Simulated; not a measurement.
Level of theory: DFT PBE, scalar-relativistic, plane waves, PAW, and for the lanthanide a 4f-in-core norm-conserving potential. Settings: cutoff 660 eV, Γ-centred meshes spaced at most about 0.3 Å⁻¹, and about 0.25 Å⁻¹ or finer for metals (2π included), Gaussian smearing. No spin polarisation in the final relaxations.

These are static total energies at zero pressure. All come from trial cells, and lower structures may exist.

Question: Order these relaxed structures of PrOs2C by energy, lowest first, with the energy over the lowest of them.
1.

```
CELL_PARAMETERS angstrom
4.15539 0.00000 0.00000
-2.07769 3.59867 0.00000
0.00000 0.00000 4.99432
ATOMIC_POSITIONS crystal
Pr 0.00000 0.00000 0.50000
Os 0.33333 0.66667 0.00000
Os 0.66667 0.33333 0.00000
C 0.00000 0.00000 0.00000
```

2.

```
CELL_PARAMETERS angstrom
3.94211 0.00000 0.00000
-1.97105 3.41397 0.00000
0.00000 0.00000 11.01543
ATOMIC_POSITIONS crystal
Pr 0.33333 0.66667 0.25000
Pr 0.66667 0.33333 0.75000
Os 0.33333 0.66667 0.96277
Os 0.66667 0.33333 0.03723
Os 0.66667 0.33333 0.46277
Os 0.33333 0.66667 0.53723
C 0.00000 0.00000 0.50000
C 0.00000 0.00000 0.00000
```

Answer: 1 (0 meV/atom), 2 (208 meV/atom). Forms: 1 P6/mmm; 2 P6_3/mmc. Counting Os or Pr atoms around C (for each partner element, those within 1.25 times its shortest distance or 1.15 times the sum of covalent radii, where it is the nearest in units of that sum or under 1.3; a plus sign parts groups by distance over the sum of covalent radii): cell 1 has C 2+6; cell 2 has C 6+6. Even the lowest lies +0.57 eV/atom against the elements.

These runs have no spin–orbit coupling, which can matter for Os. Cells relaxed within their symmetry can be saddle points. Some candidate types were left out of the draw beforehand, so a known form may be missing.

The lanthanide is trivalent by construction, without f bands, f moments or other valences. The reference runs of the other elements, and any phases without the lanthanide, used 420 eV, which shifts energies against them by under 10 meV/atom. The lanthanide's reference is the lowest of its hcp, dhcp and fcc cells.

Of two of the runs behind this (PBE cell relaxation; inputs of 4 to 8 atoms), the shorter needed 1.7 min of wall time and the longer 3.1 min, on one thread of Intel Xeon Platinum 8259CL (Skylake/Cascade Lake). Launch command: `dft run input.yaml --threads 1 --pin off --max-ram 2560MiB --backend cpu --events-out ev --progress --plain --runs-dir out`. The hosts were shared, and the program was a development build.
